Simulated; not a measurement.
## ZnF₂: stable or not

It was reached by relaxing an invented guess, and it needn't be the stable form of this composition.

Computed with DFT PBE, scalar-relativistic, plane waves, PAW. Plane waves to 420 eV, a 4×8×6 mesh through Γ for the 12-atom cell and 0.02 eV Gaussian smearing; no spin polarisation.

Space group Pnma (No. 62). a = 10.100 Å, b = 3.172 Å, c = 4.963 Å, α = 90.00°, β = 90.00°, γ = 90.00°
```tsv
atom	site	symmetry	x	y	z
Zn	4c	.m.	0.6357	0.2500	0.0465
F	4c	.m.	0.7718	0.2500	0.3507
F	4c	.m.	0.4687	0.2500	0.7928
```

Formation energies are uncorrected and refer to the elements' standard structures at the same level (F₂ as a molecule).

Problem. These tests were run: energy against the elements; phonons on a 1×2×2 q mesh; elastic tensor. What do they show?

Solution.

```tsv
test	result
energy against the elements	−2.265 eV/atom
phonons on a 1×2×2 q mesh	no imaginary mode on the mesh
elastic tensor	least eigenvalue 15 GPa
```

It fails none of these tests. Other phases of the system weren't compared here, so this isn't yet thermodynamic stability.

The run for the phonons used a 4×8×6 k mesh. The run for the elastic tensor used a 4×8×6 k mesh.

Wall times, where recorded: PBE single point (12 atoms), 1.3 s; PBE cell relaxation (12 atoms), 7.5 s; PBE elastic-constant run (12 atoms), 5.9 min; PBE phonon run, 6.5 min. They ran on 4 threads of AMD EPYC 9R45 (Zen 5). The times give a sense of scale, and aren't a controlled comparison. The hosts were shared, and the program was a development build.
